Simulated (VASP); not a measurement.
# LaTiO3 (Pm-3m) in VASP: notebook, part 2 of 2

VASP 6.6.1. The steps go on from the part before.

## (3) Single point, r2SCAN+U, collinear spin, twin_end start

Input file POSCAR:

```
LaTiO3
1.0
    3.9200046000      0.0000000000      0.0000000000
    0.0000000000      3.9200046000      0.0000000000
    0.0000000000      0.0000000000      3.9200046000
La Ti O
1 1 3
Direct
    0.0000000000      0.0000000000      0.0000000000
    0.5000000000      0.5000000000      0.5000000000
    0.0000000000      0.5000000000      0.5000000000
    0.5000000000      0.5000000000      0.0000000000
    0.5000000000      0.0000000000      0.5000000000
```

Input file INCAR.step1:

```
  ALGO = Normal
  EDIFF = 1E-4
  ENCUT = 520
  GGA = PE
  ISMEAR = 0
  ISPIN = 2
  LASPH = T
  LCHARG = F
  LDAU = T
  LDAUJ = 0 0 0
  LDAUL = -1 2 -1
  LDAUTYPE = 2
  LDAUU = 0 1 0
  LMAXMIX = 6
  LREAL = F
  LWAVE = T
  MAGMOM = 0.1 0.46 -0.01 -0.01 -0.01
  NBANDS = 32
  NELM = 150
  PREC = Accurate
  SIGMA = 0.05
```

Input file INCAR.step2:

```
  ALGO = Normal
  EDIFF = 1E-6
  ENCUT = 520
  ISIF = 2
  ISMEAR = 0
  ISPIN = 2
  ISTART = 1
  LASPH = T
  LCHARG = F
  LDAU = T
  LDAUJ = 0 0 0
  LDAUL = -1 2 -1
  LDAUPRINT = 1
  LDAUTYPE = 2
  LDAUU = 0 1 0
  LMAXMIX = 6
  LMIXTAU = T
  LORBIT = 11
  LREAL = F
  LWAVE = F
  MAGMOM = 0.1 0.46 -0.01 -0.01 -0.01
  METAGGA = R2SCAN
  NBANDS = 32
  NELM = 150
  PREC = Accurate
  SIGMA = 0.05
```

Input file KPOINTS:

```
k-points
0
Gamma
  5 5 5
```

Potentials or basis: VASP PAW PBE potentials, release 64 (La, Ti_sv, O).

On the command line:

```
$ cat potpaw_PBE.64/La/POTCAR potpaw_PBE.64/Ti_sv/POTCAR potpaw_PBE.64/O/POTCAR > POTCAR
$ cp INCAR.step1 INCAR
$ mpirun -np 1 vasp_std > vasp.out
$ cp INCAR.step2 INCAR
$ mpirun -np 1 vasp_std > vasp.out
```

OUTCAR:

```text
EDIFF = 1E-6
   ENCUT = 520
   ISIF = 2
   ISMEAR = 0
   ISPIN = 2
   ISTART = 1
   LASPH = T
   LORBIT = 11
   LREAL = F
   METAGGA = R2SCAN
   NELM = 150
   PREC = Accurate

 ion  position               nearest neighbor table
   1  0.000  0.000  0.000-   3 2.77   4 2.77   5 2.77   3 2.77   5 2.77   3 2.77   4 2.77   3 2.77
                             4 2.77   5 2.77   5 2.77   4 2.77
   2  0.500  0.500  0.500-   3 1.96   4 1.96   5 1.96   4 1.96   5 1.96   3 1.96
   3  0.000  0.500  0.500-   2 1.96   2 1.96   1 2.77   1 2.77   1 2.77   1 2.77
[... 962 lines left out ...]
 -----------------------------------------------------------------------------------
      0.00000      0.00000      0.00000         0.000000      0.000000      0.000000
      1.96000      1.96000      1.96000         0.000000      0.000000      0.000000
      0.00000      1.96000      1.96000         0.000000      0.000000      0.000000
      1.96000      1.96000      0.00000         0.000000      0.000000      0.000000
      1.96000      0.00000      1.96000         0.000000      0.000000      0.000000
 -----------------------------------------------------------------------------------
    total drift:                                0.000000      0.000000     -0.000000

  FREE ENERGIE OF THE ION-ELECTRON SYSTEM (eV)
  ---------------------------------------------------
  free  energy   TOTEN  =       -77.3395924196 eV

  energy  without entropy=      -77.3387107467  energy(sigma->0) =      -77.33915158

 total charge

# of ion       s       p       d       f       tot
--------------------------------------------------
    1        1.975   5.709   0.490   0.223   8.397
    2        2.212   6.296   1.879   0.000  10.387
    3        1.568   3.528   0.000   0.000   5.095
    4        1.568   3.528   0.000   0.000   5.095
    5        1.568   3.528   0.000   0.000   5.095
--------------------------------------------------
tot          8.890  22.588   2.370   0.223  34.071

 magnetization (x)

# of ion       s       p       d       f       tot
--------------------------------------------------
    1       -0.001  -0.001   0.053   0.058   0.108
    2        0.005   0.005   0.510   0.000   0.520
    3       -0.000  -0.012   0.000   0.000  -0.012
    4       -0.000  -0.012   0.000   0.000  -0.012
    5       -0.000  -0.012   0.000   0.000  -0.012
--------------------------------------------------
tot          0.004  -0.033   0.563   0.058   0.591
```

OUTCAR.step1:

```text
EDIFF = 1E-4
   ENCUT = 520
   GGA = PE
   ISMEAR = 0
[... 942 lines left out ...]
      1.96000      1.96000      1.96000         0.000000      0.000000      0.000000
      0.00000      1.96000      1.96000         0.000000      0.000000      0.000000
      1.96000      1.96000      0.00000         0.000000      0.000000      0.000000
      1.96000      0.00000      1.96000         0.000000      0.000000      0.000000
 -----------------------------------------------------------------------------------
    total drift:                                0.000000      0.000000     -0.000000

  FREE ENERGIE OF THE ION-ELECTRON SYSTEM (eV)
  ---------------------------------------------------
  free  energy   TOTEN  =       -42.7049224841 eV

  energy  without entropy=      -42.7040446844  energy(sigma->0) =      -42.70448358
```

OSZICAR.step1:

```text
N       E                     dE             d eps       ncg     rms          rms(c)
DAV:   1     0.446032134955E+03    0.44603E+03   -0.18224E+04  1544   0.196E+03
DAV:   2     0.346665447665E+02   -0.41137E+03   -0.36057E+03  1344   0.418E+02
DAV:   3    -0.461260619332E+02   -0.80793E+02   -0.77682E+02  1984   0.167E+02
DAV:   4    -0.509083065975E+02   -0.47822E+01   -0.47208E+01  2024   0.417E+01
DAV:   5    -0.511646908788E+02   -0.25638E+00   -0.25540E+00  1984   0.757E+00    0.237E+01
DAV:   6    -0.429146669799E+02    0.82500E+01   -0.62063E+01  2072   0.570E+01    0.929E+00
DAV:   7    -0.427358589447E+02    0.17881E+00   -0.14509E+01  2240   0.258E+01    0.744E+00
DAV:   8    -0.426745080478E+02    0.61351E-01   -0.74194E-01  2104   0.741E+00    0.453E+00
DAV:   9    -0.426788718800E+02   -0.43638E-02   -0.30081E-01  1920   0.444E+00    0.131E+00
DAV:  10    -0.426799730549E+02   -0.11012E-02   -0.43288E-02  2040   0.146E+00    0.822E-01
DAV:  11    -0.426953239183E+02   -0.15351E-01   -0.10121E-02  2176   0.692E-01    0.693E-01
DAV:  12    -0.427060296215E+02   -0.10706E-01   -0.14789E-02  2104   0.819E-01    0.337E-01
DAV:  13    -0.427033271816E+02    0.27024E-02   -0.51315E-03  2064   0.560E-01    0.320E-01
DAV:  14    -0.427043117404E+02   -0.98456E-03   -0.84362E-04  1888   0.220E-01    0.199E-01
DAV:  15    -0.427048779115E+02   -0.56617E-03   -0.13103E-03  1904   0.225E-01    0.888E-02
DAV:  16    -0.427049224841E+02   -0.44573E-04   -0.85061E-05  1088   0.823E-02
   1 F= -.42704922E+02 E0= -.42704484E+02  d E =-.877800E-03  mag=     0.7439
```

Run time: 5.4 min. Hardware: 1 thread of Intel Xeon Platinum 8375C at 2.90GHz (Ice Lake), shared host; peak memory 0.23 GiB.

What came out:

```
Free energy                                           : -77.3396 eV
Pressure                                              : 4.2 GPa
Band gap on the k mesh                                : none (metal or under the smearing width)
Net moment                                            : 0.73 μB per cell
Site moments                                          : La +0.11; Ti +0.52; O -0.01 μB
Valence electrons inside the program's atomic spheres : La 8.40; Ti 10.39; O 5.09
```

Levels at points of the mesh, in eV from the Fermi level:
Spin up:
```
           k point  band 17  band 18  band 19  band 20  band 21  band 22  band 23  band 24  band 25  band 26
(0.00, 0.00, 0.00)    -5.59    -4.27    -4.27    -4.27    -1.10    -1.10    -1.10    -0.27    -0.27     1.06
```
Spin down:
```
           k point  band 18  band 19  band 20  band 21  band 22  band 23
(0.00, 0.00, 0.00)    -4.29    -4.29    -4.29    -0.29    -0.29    -0.29
```

Eigenvalues of the final occupation matrices:
| site | spin | trace | eigenvalues |
| --- | --- | --- | --- |
| site 2 d | 1 | 1.21 | 0.22 0.22 0.26 0.26 0.26 |
| site 2 d | 2 | 0.70 | 0.09 0.09 0.09 0.21 0.21 |

Caveat: the PAW data sets were made with another functional, which shifts forces and pressure a little. Spin-orbit coupling is left out, which matters for the levels of La.
